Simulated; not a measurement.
Theory: DFT PBE, scalar-relativistic, plane waves, PAW. All cells share a 420 eV cutoff and Γ-centred k meshes spaced at most about 0.3 Å⁻¹ (about 0.25 or finer for metals, 2π included). No spin polarisation in the final relaxations.

These are static total energies at zero pressure.

Two forms of Ga2TeAs2 were relaxed alike.

A.

```
CELL_PARAMETERS angstrom
2.81162 -3.97548 0.00000
2.81162 3.97548 0.00000
0.00000 0.00000 5.51651
ATOMIC_POSITIONS crystal
Ga 0.83746 0.16254 0.00000
Ga 0.16254 0.83746 0.00000
Te 0.50000 0.50000 0.50000
As 0.50000 0.50000 0.00000
As 0.00000 0.00000 0.50000
```

B.

```
CELL_PARAMETERS angstrom
5.16817 0.00000 0.00000
-2.58408 4.47576 0.00000
0.00000 0.00000 9.15698
ATOMIC_POSITIONS crystal
Ga 0.00000 0.00000 0.20526
Ga 0.00000 0.00000 0.79474
Te 0.00000 0.00000 0.50000
As 0.33333 0.66667 0.50000
As 0.66667 0.33333 0.50000
```

Problem. Which would you expect to be lower, and how large is the difference?

Solution. A is lower, by 0.50 eV/atom. A has space group Cmmm (No. 65), 24.7 Å³/atom and no gap on its mesh; B has space group P6/mmm (No. 191), 42.4 Å³/atom and no gap. Counting As or Te atoms around Ga (for each partner element, those within 1.25 times its shortest distance or 1.15 times the sum of covalent radii, where it is the nearest in units of that sum or under 1.3; a plus sign parts groups by distance over the sum of covalent radii), A has Ga 1+4 and B has Ga 1. Even the lower one lies +0.20 eV/atom against the reference forms of the elements (uncorrected), so neither is stable at this level. In A, Ga is surrounded by 1 Ga at 2.58 Å, 1 As at 2.68 Å, 4 As at 3.05–3.09 Å and 2 Ga at 3.14 Å; Te is surrounded by 4 As at 2.76–2.81 Å; As on its first site has 2 Ga at 2.68 Å, 2 Te at 2.76 Å and 4 Ga at 3.09 Å; 1 more site not described. In B, Ga is surrounded by 1 Te at 2.70 Å; Te is surrounded by 2 Ga at 2.70 Å and 6 As at 2.98 Å; As has 3 Te at 2.98 Å and 3 As at 2.98 Å. Both come from invented guesses. A third cell relaxed alike, in Cmmm, lies 104 meV/atom below the lower of the two.

No dispersion correction is applied, so the spacing and binding between layers, chains or molecules are poorly described (P6/mmm), and this can change margins and order among such cells. Spin–orbit coupling, which can matter for Te, is left out. Cells relaxed within their symmetry can be saddle points.

Run times: 3 of the runs behind this (PBE cell relaxation; inputs of 5 atoms) needed 95 s to 6.4 min of wall time each, on one thread of Intel Xeon Platinum 8375C (Ice Lake). Launch command: `dft run input.yaml --threads 1 --pin off --max-ram 2560MiB --backend cpu --events-out ev --progress --plain --runs-dir out`. The hosts were shared, so the times are rough. The program was a development build.
